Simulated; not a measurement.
CaI2, CdI2 type, relaxed with r2SCAN+rVV10 in a PAW code. The symmetry is P-3m1 (No. 164, trigonal); a = 4.468 Å, c = 6.973 Å in the conventional setting, 40.19 Å³ an atom. Around Ca lie 6 I at 3.13 Å; around I lie 3 Ca at 3.13 Å.

The axes x, y and z are those of this cell:
```
CELL_PARAMETERS angstrom
4.46800 0.00000 0.00000
-2.23400 3.86940 0.00000
0.00000 0.00000 6.97318
ATOMIC_POSITIONS crystal
Ca 0.00000 0.00000 0.00000
I 0.33333 0.66667 0.25409
I 0.66667 0.33333 0.74591
```

Unstrained: With PBE the valence top lies at Γ and the conduction bottom at M, 3.474 eV higher; the smallest vertical gap, at Γ, is 4.195 eV. With r2SCAN the valence top lies at Γ and the conduction bottom at M, 3.943 eV higher; the smallest vertical gap, at k = (0, 1/3, 1/4), is 4.714 eV. With HSE06 the valence top lies at Γ and the conduction bottom at M, 4.553 eV higher; the smallest vertical gap, at Γ, is 5.207 eV. Meshes: PBE 6×6×4, r2SCAN 6×6×4, HSE06 6×6×4. Strains are changes of length per length. After each strain the atoms were relaxed again with r2SCAN+rVV10 in this cell and within any symmetry left, so distortions that break it or need a larger cell weren't tested; points keep the names that they have in the unstrained zone. The values are computed, spin-unpolarised, and not measurements.

Task: Estimate what isotropic -3.29 % on every length does to the gap.

Result: PBE: the gap goes from 3.474 to 3.194 eV (-0.280 eV); with r2SCAN the top three valence levels at Γ, grouped 1+2 from the top over 237 meV, become 1+2 over 229 meV. r2SCAN: the gap goes from 3.943 to 3.650 eV (-0.294 eV). HSE06: the gap goes from 4.553 to 4.229 eV (-0.324 eV).

Task: For epitaxial +2.27 % in the xy plane, how far does the free direction move, and what happens to the gap?

Result: The normal strain at zero normal stress is -1.78 %, 0.78 of the in-plane strain with the sign turned. PBE: the gap goes from 3.474 to 3.444 eV (-0.029 eV); with r2SCAN the top three valence levels at Γ, grouped 1+2 from the top over 237 meV, become 1+2 over 395 meV. r2SCAN: the gap goes from 3.943 to 3.912 eV (-0.032 eV).

Spin-orbit coupling is left out, which matters wherever the heavy atoms make up the band edges.

Coordinates of k points refer to the reciprocal vectors of the primitive cell of the runs.

The meshes of the hybrids are coarse, so their gaps aren't converged to the digits shown.

The splittings at Γ are without spin-orbit coupling, which is tenths of an eV in such compounds, regroups them and changes the shifts of the gap.

Wall times with 3 atoms in the input: PBE single point (3 runs), 1.3 to 1.6 s each; r2SCAN single point (3 runs), 2.9 to 3.6 s each; HSE06 single point (2 runs), 67 to 87 s each. They ran on 4 threads of Arm Neoverse V2 (where recorded). Launch command of the longest: `dft run input.yaml --threads 4 --pin off --max-ram 4608MiB --backend cpu --events-out ev --progress --plain --runs-dir out`. Each time covers all that its run computed. Some hosts were shared, so the times are rough. The program was a development build.
